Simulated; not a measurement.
**LaN in the PbO-type structure: a workflow**

Method: PBE, scalar-relativistic; no spin polarisation; PAW, 420 eV, 8×8×10 k-mesh, Gaussian smearing of 0.05 eV. The datasets are the program's generated set soft_2.

This is a trial structure; measured cells of the compound in the Crystallography Open Database are in space group Fm-3m (rock salt).

The start:

```
La N
1.0
     4.18447    0.00000    0.00000
     0.00000    4.18447    0.00000
     0.00000    0.00000    5.27278
La N
2 2
Direct
  0.50000 0.00000 0.23680
  0.00000 0.50000 0.76320
  0.00000 0.00000 0.00000
  0.50000 0.50000 0.00000
```

The runs in order:

```tsv
run	level	k-mesh	kind	V (Å³/atom)	P (GPa)	E − E(final) (meV/atom)	gap on the mesh (eV)
1	PBE	8×8×6	cell and atoms relaxed	18.73	0.0	0.0	1.72
2	PBE	8×8×10	cell and atoms relaxed	18.73	0.0	0.0	1.72
```

The cell is relaxed to zero pressure at this level.

The final structure (symmetry read at 0.01 Å). Symmetry: P4/nmm, No. 129, tetragonal system. The conventional cell has a = 4.457 Å, b = 4.457 Å, c = 3.771 Å, α = 90.00°, β = 90.00°, γ = 90.00°. Around La (site symmetry 4mm) lie 4 N at 2.43 Å. Around N (site symmetry -4m2) lie 4 La at 2.43 Å. (Neighbours are counted to 15 % beyond the shortest distance.)

```csv
atom,site,symmetry,x,y,z
La,2c,4mm,0.5000,0.0000,0.2598
N,2a,-4m2,0.0000,0.0000,0.0000
```

At the final geometry the gap, band path included, is 1.70 eV. The equation of state gives B0 = 40 GPa. The elastic tensor is not positive definite, so the structure is mechanically unstable (smallest eigenvalue -125 GPa). Against the elements' standard states, run alike and uncorrected, the formation energy is -1.17 eV/atom. The runs in the table took roughly 2.2 core-minutes.

**What lies behind the numbers.**

Formal charges La³⁺, N³⁻ balance and leave closed shells on every ion, so a band insulator is expected, and the gap is 1.70 eV.

Within 0.6 eV of the edges the projected states are 77 % N 2p at the top of the valence band and 61 % La 5d at the bottom of the conduction band. Crossing the gap moves an electron from the anion's filled p shell to the metal's empty orbitals, as in polar semiconductors.

Bader charges against formal ones: La +1.65 (+3), N −1.65 (−3). The cations give up 55 % of the formal charge; Bader charges stay under formal ones because the anions' density reaches into the cations' basins, the more so the higher the formal charge and the softer the anion.

Semilocal functionals underestimate band gaps, commonly by a third or more. The equation of state has an unusual shape (B0′ outside 2.8 to 7.5), so B0 is less sure. Spin–orbit coupling, which matters for such heavy elements, is left out.
